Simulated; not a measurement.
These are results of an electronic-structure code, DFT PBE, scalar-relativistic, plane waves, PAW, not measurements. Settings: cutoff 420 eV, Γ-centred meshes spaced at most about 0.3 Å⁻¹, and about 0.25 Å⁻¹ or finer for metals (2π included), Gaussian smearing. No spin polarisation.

Temperature and zero-point effects are left out.

Question: Order these relaxed structures of Al2Cl by energy, lowest first, with the energy over the lowest of them.
A.

```
CELL_PARAMETERS angstrom
0.00000 4.03410 4.03410
4.03410 0.00000 4.03410
4.03410 4.03410 0.00000
ATOMIC_POSITIONS crystal
Al 0.62500 0.62500 0.62500
Al 0.12500 0.62500 0.62500
Al 0.62500 0.12500 0.62500
Al 0.62500 0.62500 0.12500
Cl 0.00000 0.00000 0.00000
Cl 0.25000 0.25000 0.25000
```

B.

```
CELL_PARAMETERS angstrom
3.82103 0.00000 0.00000
0.00000 3.82103 0.00000
0.00000 0.00000 4.97027
ATOMIC_POSITIONS crystal
Al 0.50000 0.00000 0.00000
Al 0.00000 0.50000 0.00000
Cl 0.00000 0.00000 0.50000
```

C.

```
CELL_PARAMETERS angstrom
3.06894 0.00000 0.00000
0.00000 3.06894 0.00000
0.00000 0.00000 12.79481
ATOMIC_POSITIONS crystal
Al 0.50000 0.00000 0.77891
Al 0.00000 0.50000 0.22109
Al 0.00000 0.50000 0.92638
Al 0.50000 0.00000 0.07362
Cl 0.00000 0.50000 0.65416
Cl 0.50000 0.00000 0.34584
```

Answer: C (0 meV/atom), B (258 meV/atom), A (367 meV/atom). Forms: C P4/nmm; B P4/mmm; A Fd-3m. Counting Cl atoms around Al (those within 1.25 times the shortest such distance or 1.15 times the sum of covalent radii; the shortest distance is added where it is long for a bond; a slash parts the counts of unlike sites): C has Al 1 from 3.5 Å/4 from 2.7 Å; B has Al 4 from 3.1 Å; A has Al 6 from 3.3 Å. All come from invented guesses.

No dispersion correction is applied, so the spacing and binding between layers, chains or molecules are poorly described (P4/nmm, P4/mmm), and this can change margins and order among such cells. In P4/mmm an odd number of electrons in the primitive cell allows no gap without spin; a larger cell or a magnetic state could open one. Cells relaxed within their symmetry can be saddle points. Some candidate types were left out of the draw beforehand, so a known form may be missing.
